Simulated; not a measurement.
The elements of this relaxed trial crystal are hidden behind letters.

```
lattice vectors (Å)
   0.0000    2.2921   11.3897
   1.7046    0.0000   11.3897
   1.7046    2.2921    0.0000
fractional positions
X 0.1987 0.1987 0.8013
X 0.5973 0.5973 0.4027
X 0.8013 0.8013 0.1987
X 0.4027 0.4027 0.5973
Z 0.0000 0.0000 0.0000
```

All numbers below come from an electronic-structure code, DFT PBE, scalar-relativistic, plane waves, PAW. Plane waves to 420 eV, a 12×12×12 mesh through Γ for the 5-atom cell and 0.10 eV Gaussian smearing; no spin polarisation.

- Space group: Fmmm (No. 69)
- Conventional cell: a = 3.409 Å, b = 4.584 Å, c = 22.779 Å
- Volume per atom: 17.80 Å³
- Density: 14.01 g/cm³
- Energy over the elements: −0.07 eV/atom
- Gap on the 12×12×12 mesh of the 5-atom cell: 0 eV (a metal)

Energies are uncorrected and count from the elements' standard states at the same level.

Question: X is a d-block element of period 6 and Z is a p-block element of period 3. Which elements are they?

Answer: X = Ta, Z = Al, so the formula is Ta4Al. Density times volume gives a mean mass of 14.01 × 17.80/1.6605 = 150.2 u per atom, and this set has 150.2 u. Around Ta on its first site lie 8 Ta at 2.86–2.89 Å and 6 Ta at 3.25–3.41 Å; Ta on its second site has 2 Al at 2.80 Å, 6 Ta at 2.86–2.87 Å, 2 Al at 3.19 Å and 4 Ta at 3.25–3.41 Å; Al is surrounded by 4 Ta at 2.80 Å, 4 Al at 2.86 Å, 4 Ta at 3.19 Å and 2 Al at 3.41 Å. Other sets within the hints have nearly the same mass, so mass alone doesn't settle it; this one was computed.

These runs have no spin–orbit coupling, which can matter for Ta. A later test with randomly moved atoms came back to the same energy, though modes that don't fit the test's cell weren't probed. Another cell of the same search, in I4/mmm, lies 35 meV/atom lower, so this cell isn't the stable form at this level.

Time and hardware: 3 of the runs behind this (PBE cell relaxation; inputs of 5 atoms) took 38 s to 4.3 min of wall time each, on one thread of Intel Xeon at 2.7 GHz. Launch command: `dft run input.yaml --threads 1 --pin off --max-ram 2560MiB --backend cpu --events-out ev --progress --plain --runs-dir out`. The hosts were shared with other jobs. The program was a development build.
